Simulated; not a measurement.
Theory: DFT PBE, scalar-relativistic, plane waves, PAW. Settings: cutoff 420 eV, Γ-centred meshes spaced at most about 0.3 Å⁻¹, and about 0.25 Å⁻¹ or finer for metals (2π included), Gaussian smearing. No spin polarisation in the final relaxations.

Temperature and zero-point effects are left out.

Two relaxed structures of AsSe₃:

A.

```yaml
crystal:
  lattice:
    - [0.00000, 3.42462, 3.42462]
    - [3.42462, 0.00000, 3.42462]
    - [3.42462, 3.42462, 0.00000]
  atoms:
    - { symbol: As, position: [0.00000, 0.00000, 0.00000] }
    - { symbol: Se, position: [0.25000, 0.25000, 0.25000] }
    - { symbol: Se, position: [0.75000, 0.75000, 0.75000] }
    - { symbol: Se, position: [0.50000, 0.50000, 0.50000] }
```

B.

```yaml
crystal:
  lattice:
    - [2.75104, 0.00000, 0.00000]
    - [0.00000, 2.75104, 0.00000]
    - [0.00000, 0.00000, 12.29042]
  atoms:
    - { symbol: As, position: [0.00000, 0.00000, 0.00000] }
    - { symbol: Se, position: [0.00000, 0.00000, 0.22019] }
    - { symbol: Se, position: [0.00000, 0.00000, 0.50000] }
    - { symbol: Se, position: [0.00000, 0.00000, 0.77981] }
```

Question: Which is lower in energy, and by how much?

Answer: B is lower, by 0.40 eV/atom. A has the BiF3 (D0_3) type, space group Fm-3m (No. 225), 20.1 Å³/atom and no gap on its mesh; B has space group P4/mmm (No. 123), 23.3 Å³/atom and no gap. Counting Se atoms around As (those within 1.25 times the shortest such distance or 1.15 times the sum of covalent radii; a plus sign parts nearer from farther groups; the shortest distance is added where it is long for a bond), A has As 8+6 from 3.0 Å and B has As 2. Even the lower one lies +0.12 eV/atom against the reference forms of the elements (uncorrected), so neither is stable at this level. Both come from invented guesses.

No dispersion correction is applied, so the spacing and binding between layers, chains or molecules are poorly described (P4/mmm), and this can change margins and order among such cells. In Fm-3m, P4/mmm an odd number of electrons in the primitive cell allows no gap without spin; a larger cell or a magnetic state could open one. A magnetic state wasn't ruled out in cells without spin, among them Fm-3m, P4/mmm. Cells relaxed within their symmetry can be saddle points.

Time and hardware: of two of the runs behind this (PBE cell relaxation; inputs of 4 atoms), the shorter took 48 s of wall time and the longer 1.7 min, on one thread of Arm Neoverse V2. Launch command: `dft run input.yaml --threads 1 --pin off --max-ram 2560MiB --backend cpu --events-out ev --progress --plain --runs-dir out`. The hosts were shared, so the times are rough. The program was a development build.
